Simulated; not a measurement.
All numbers below come from an electronic-structure code, DFT PBE, scalar-relativistic, plane waves, PAW. The screen uses 420 eV, coarse Γ-centred meshes (up to 0.6 Å⁻¹ on the start cell), Gaussian smearing of 0.15 eV, tolerances of 0.08 eV/Å and 0.8 GPa and 16 steps at most, with the symmetry of each start kept. No spin polarisation. Energies are free energies per atom, good to about 0.1 eV/atom between metallic cells, end volumes are rough, and groups of ends are read at 0.1 Å.

The elements of LiZr₄N₃ can share one set of fixed sites in Pm-3m (No. 221) in more than one way. Two unrelaxed cells with guessed sizes:

First order: Li on 1a; Zr on 3c and 1b; N on 3d.

```
CELL_PARAMETERS angstrom
4.80834 0.00000 0.00000
0.00000 4.80834 0.00000
0.00000 0.00000 4.80834
ATOMIC_POSITIONS crystal
Li 0.00000 0.00000 0.00000
Zr 0.00000 0.50000 0.50000
Zr 0.50000 0.00000 0.50000
Zr 0.50000 0.50000 0.00000
Zr 0.50000 0.50000 0.50000
N 0.50000 0.00000 0.00000
N 0.00000 0.50000 0.00000
N 0.00000 0.00000 0.50000
```

Second order: Li on 1b; Zr on 3c and 1a; N on 3d.

```
CELL_PARAMETERS angstrom
4.86893 0.00000 0.00000
0.00000 4.86893 0.00000
0.00000 0.00000 4.86893
ATOMIC_POSITIONS crystal
Li 0.50000 0.50000 0.50000
Zr 0.00000 0.50000 0.50000
Zr 0.50000 0.00000 0.50000
Zr 0.50000 0.50000 0.00000
Zr 0.00000 0.00000 0.00000
N 0.50000 0.00000 0.00000
N 0.00000 0.50000 0.00000
N 0.00000 0.00000 0.50000
```

Question: Which choice of sites is favoured after relaxing, and by what margin per atom?

Answer: The second ends lower, by about 1.24 eV/atom. Both keep their space group. The first ends at 14.2 Å³/atom with a = 4.838 Å. Li has 6 N at 2.42 Å; around Zr on a site of symmetry 4/mmm lie 2 Zr at 2.42 Å and 4 N at 2.42 Å; around Zr on a site of symmetry m-3m lie 6 Zr at 2.42 Å; N is surrounded by 2 Li at 2.42 Å and 4 Zr at 2.42 Å. The second ends at 13.0 Å³/atom with a = 4.706 Å. Li is surrounded by 6 Zr at 2.35 Å; Zr on a site of symmetry 4/mmm has 2 Li at 2.35 Å and 4 N at 2.35 Å; around Zr on a site of symmetry m-3m lie 6 N at 2.35 Å; N has 6 Zr at 2.35 Å. The lowest end of the whole screen lies 0.33 eV/atom under the better of the two.

Both are trial structures, held by their symmetry.

Time and hardware: of two of the runs behind this (PBE cell relaxation; inputs of 8 atoms), the shorter took 4.2 s of wall time and the longer 6 s, on one thread of Intel Xeon 6975P-C (Granite Rapids). Launch command: `dft run input.yaml --threads 1 --pin off --max-ram 2560MiB --backend cpu --events-out ev --progress --plain --runs-dir out`. The hosts were shared, so the times are rough. The program was a development build.
